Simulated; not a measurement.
The elements of this relaxed trial crystal are hidden behind letters.

```
lattice vectors (Å)
   5.0017    0.0000    0.0000
  -2.5009    4.3316    0.0000
   0.0000    0.0000    5.4703
fractional positions
X 0.6667 0.3333 0.0000
X 0.3333 0.6667 0.0000
X 0.0000 0.0000 0.0000
X 0.6667 0.3333 0.5000
X 0.3333 0.6667 0.5000
Z 0.0000 0.0000 0.5000
Q 0.6701 0.0000 0.7492
Q 0.6701 0.0000 0.2508
Q 0.3299 0.3299 0.7492
Q 0.3299 0.3299 0.2508
Q 0.0000 0.6701 0.7492
Q 0.0000 0.6701 0.2508
```

Method: DFT PBE, scalar-relativistic, plane waves, PAW. Settings of the last relaxation (12-atom cell): 420 eV, 12×12×8 k points, Gaussian smearing of 0.10 eV, collinear spin.

| Item | Value |
| --- | --- |
| Space group | P-62m (No. 189) |
| Conventional cell | a = 5.002 Å, c = 5.470 Å |
| Volume per atom | 9.88 Å³ |
| Density | 7.11 g/cm³ |
| Formation energy | −1.26 eV/atom |
| Gap on the 12×12×8 mesh of the 12-atom cell | 0 eV (a metal) |
| Net moment per atom | 0.24 μB |

Energies are uncorrected and count from the elements' standard states at the same level.

**Question.** X is a d-block element of period 4, Z is a d-block element of period 6 and Q is a p-block element of period 2. Which elements are they?

**Answer.** X = Ti, Z = W, Q = N, so the formula is Ti5WN6. Density times volume gives a mean mass of 7.11 × 9.88/1.6605 = 42.3 u per atom, and this set has 42.3 u. Around Ti on a site of symmetry -6 lie 6 N at 2.17 Å and 8 Ti at 2.74–2.89 Å; around W lie 6 N at 2.14 Å and 8 Ti at 2.74–2.89 Å; around N lie 1 W at 2.14 Å and 5 Ti at 2.15–2.17 Å; 2 more sites not described. Other sets within the hints have nearly the same mass, so mass alone doesn't settle it; this one was computed.

These runs have no spin–orbit coupling, which can matter for W. Another magnetic order may lie lower. Symmetry constrained the relaxation, so the result can be a saddle point.

Wall times with 12 atoms in the input, where recorded: PBE single point, 40 s; PBE cell relaxation (2 runs), 2.9 to 5.9 min each. They ran on 4 threads of Intel Xeon at 2.5 GHz (Skylake/Cascade Lake). Launch command: `dft run input.yaml --threads 4 --pin off --max-ram 8192MiB --backend cpu --events-out ev --progress --plain --runs-dir out`. Each time covers all that its run computed. The hosts were shared, so the times are rough. The program was a development build.
